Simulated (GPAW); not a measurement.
PdAu, 2 atoms in the cell. The structure is hexagonal, space group P-6m2 (No. 187). Conventional cell: a = 2.989 Å, b = 2.989 Å, c = 4.482 Å, α = 90.00°, β = 90.00°, γ = 120.00°. Pd (site symmetry -6m2) is surrounded by 6 Au at 2.83 Å and 6 Pd at 2.99 Å. Au (site symmetry -6m2) has 6 Pd at 2.83 Å and 6 Au at 2.99 Å as nearest neighbours. The cell was built by a generator and needn't be a form met in nature.

```yaml
Program: GPAW 26.7.0
Task: optical spectrum
Functional: PBE
Potentials_or_basis: GPAW PAW data sets (gpaw-data 1.2.1)
Cutoff: 500 eV
Basis: pw
k_mesh: 8 × 8 × 5
Occupations: fermi-dirac, width 0.05 eV
Spin: no spin polarisation
Eta: 0.1 eV
Response_ecut: 50 eV
Scissors: 0 eV
Kernel: RPA
Maxiter: 150
Response_k_mesh: 20 × 20 × 11
Domega0: 0.05 eV
Omega2: 10 eV
Response_bands: 34
Directions: "[\"x\", \"z\"]"
Intraband: yes
```

Potentials or basis: GPAW PAW data sets (gpaw-data 1.2.1), pw.

Command:

```sh
$ OMP_NUM_THREADS=1 python run.py
```

Hardware: 1 thread of Arm Neoverse V1, with other jobs on the host.

Estimate the wall time of this run.

Wall time 4.5 min on 1 thread of Arm Neoverse V1 (shared host), peak memory 0.51 GiB. Counts: scf iterations 29, plane waves 898, bands 26, k points 30.
